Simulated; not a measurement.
Computed with DFT PBE, scalar-relativistic, plane waves, PAW. All cells share a 420 eV cutoff and Γ-centred k meshes spaced at most about 0.3 Å⁻¹ (2π included). No spin polarisation.

These are static total energies at zero pressure.

Two relaxed structures of Si3GeO8:

A.

```cif
data_structure
_symmetry_space_group_name_H-M 'P-4m2'
_symmetry_Int_Tables_number 115
_cell_length_a 5.3609
_cell_length_b 5.3609
_cell_length_c 7.6176
_cell_angle_alpha 90.000
_cell_angle_beta 90.000
_cell_angle_gamma 90.000
_cell_volume 218.93
loop_
_atom_site_label
_atom_site_type_symbol
_atom_site_symmetry_multiplicity
_atom_site_Wyckoff_symbol
_atom_site_fract_x
_atom_site_fract_y
_atom_site_fract_z
_atom_site_occupancy
Si1 Si 1 a 0.00000 0.00000 0.00000 1
Si2 Si 2 g 0.50000 0.00000 0.23953 1
Ge1 Ge 1 c 0.50000 0.50000 0.50000 1
O1 O 4 j 0.74946 0.00000 0.11922 1
O2 O 4 k 0.24325 0.50000 0.63636 1
```

B.

```cif
data_structure
_symmetry_space_group_name_H-M 'Cmmm'
_symmetry_Int_Tables_number 65
_cell_length_a 6.0499
_cell_length_b 6.1011
_cell_length_c 5.4942
_cell_angle_alpha 90.000
_cell_angle_beta 90.000
_cell_angle_gamma 90.000
_cell_volume 202.80
loop_
_atom_site_label
_atom_site_type_symbol
_atom_site_symmetry_multiplicity
_atom_site_Wyckoff_symbol
_atom_site_fract_x
_atom_site_fract_y
_atom_site_fract_z
_atom_site_occupancy
Si1 Si 4 k 0.00000 0.00000 0.74574 1
Si2 Si 2 c 0.50000 0.00000 0.50000 1
Ge1 Ge 2 b 0.50000 0.00000 0.00000 1
O1 O 8 o 0.69749 0.00000 0.73798 1
O2 O 4 i 0.50000 0.68457 0.00000 1
O3 O 4 j 0.50000 0.69274 0.50000 1
```

Problem. Which would you expect to be lower, and how large is the difference?

Solution. A is lower, by 116 meV/atom. A has space group P-4m2 (No. 115), 18.2 Å³/atom and a gap of 4.61 eV on its mesh; B has Si and Ge ordered on rutile sites, space group Cmmm (No. 65), 8.4 Å³/atom and a gap of 3.57 eV. Counting O atoms around Ge and Si (those within 1.25 times the shortest such distance or 1.15 times the sum of covalent radii), A has Si 4, Ge 4 and B has Si 6, Ge 6. The lower one is the more open, so pressure narrows the difference. Both come from invented guesses. Shaken at random and relaxed again, A falls into a cell with space group P-4 (No. 81), 41 meV/atom lower and the lowest form computed, so it is a saddle point or a shallow minimum. Shaken at random and relaxed again, B came back. Checks on B: no imaginary mode on a 2×2×1 q mesh.

Kohn–Sham gaps at this level usually fall short of measured ones. Some types were kept out of the candidates beforehand, so the set may lack a known form.
